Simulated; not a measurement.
Level of theory: DFT PBE, scalar-relativistic, plane waves, PAW. Cutoff 420 eV, Γ-centred meshes of about 0.25 Å⁻¹ or finer for metals and 0.3 Å⁻¹ for insulators (2π included), Gaussian smearing. Collinear spin where magnetic atoms keep a moment.

Temperature and zero-point effects are left out.

Two relaxed structures of Y2CrAs4:

A. (ferromagnetic moments up to 2.5 μB)

```cif
data_structure
_symmetry_space_group_name_H-M 'Cmmm'
_symmetry_Int_Tables_number 65
_cell_length_a 7.9245
_cell_length_b 11.3200
_cell_length_c 4.1887
_cell_angle_alpha 90.000
_cell_angle_beta 90.000
_cell_angle_gamma 90.000
_cell_volume 375.75
loop_
_atom_site_label
_atom_site_type_symbol
_atom_site_symmetry_multiplicity
_atom_site_Wyckoff_symbol
_atom_site_fract_x
_atom_site_fract_y
_atom_site_fract_z
_atom_site_occupancy
Y1 Y 4 f 0.25000 0.75000 0.50000 1
Cr1 Cr 2 a 0.00000 0.00000 0.00000 1
As1 As 4 h 0.83331 0.00000 0.50000 1
As2 As 4 i 0.50000 0.74231 0.00000 1
```

B. (ferromagnetic moments up to 2.7 μB)

```cif
data_structure
_symmetry_space_group_name_H-M 'P4/mmm'
_symmetry_Int_Tables_number 123
_cell_length_a 6.3126
_cell_length_b 6.3126
_cell_length_c 4.0168
_cell_angle_alpha 90.000
_cell_angle_beta 90.000
_cell_angle_gamma 90.000
_cell_volume 160.06
loop_
_atom_site_label
_atom_site_type_symbol
_atom_site_symmetry_multiplicity
_atom_site_Wyckoff_symbol
_atom_site_fract_x
_atom_site_fract_y
_atom_site_fract_z
_atom_site_occupancy
Y1 Y 2 f 0.00000 0.50000 0.00000 1
Cr1 Cr 1 b 0.00000 0.00000 0.50000 1
As1 As 4 k 0.72647 0.72647 0.50000 1
```

Problem. Which form is favoured at zero pressure, and by what margin per atom?

Solution. A is lower, by 58 meV/atom. A has space group Cmmm (No. 65), 26.8 Å³/atom and no gap on its mesh; B has space group P4/mmm (No. 123), 22.9 Å³/atom and no gap. Counting As atoms around Cr and Y (those within 1.25 times the shortest such distance or 1.15 times the sum of covalent radii; a plus sign parts nearer from farther groups), A has Y 6, Cr 4+2 and B has Y 8, Cr 4. The lower one is the more open, so pressure narrows the difference. In A, Y is surrounded by 6 As at 2.88–2.91 Å; Cr has 4 As at 2.48 Å and 2 As at 2.74 Å; As on a site of symmetry 2mm has 2 Cr at 2.48 Å, 1 As at 2.64 Å and 2 Y at 2.91 Å; 1 more site not described. In B, around Y lie 8 As at 3.01 Å; around Cr lie 4 As at 2.44 Å; As is surrounded by 1 Cr at 2.44 Å, 2 As at 2.86 Å and 4 Y at 3.01 Å. Both come from trial cells of a structure search.

Another magnetic order may lie lower. Cells relaxed within their symmetry can be saddle points.

Time and hardware: of two of the runs behind this (PBE cell relaxation; inputs of 7 atoms), the shorter took 4 min of wall time and the longer 5.7 min, on one thread of Intel Xeon Platinum 8488C (Sapphire Rapids). Launch command: `dft run input.yaml --threads 1 --pin off --max-ram 2560MiB --backend cpu --events-out ev --progress --plain --runs-dir out`. The hosts were shared with other jobs. The program was a development build.
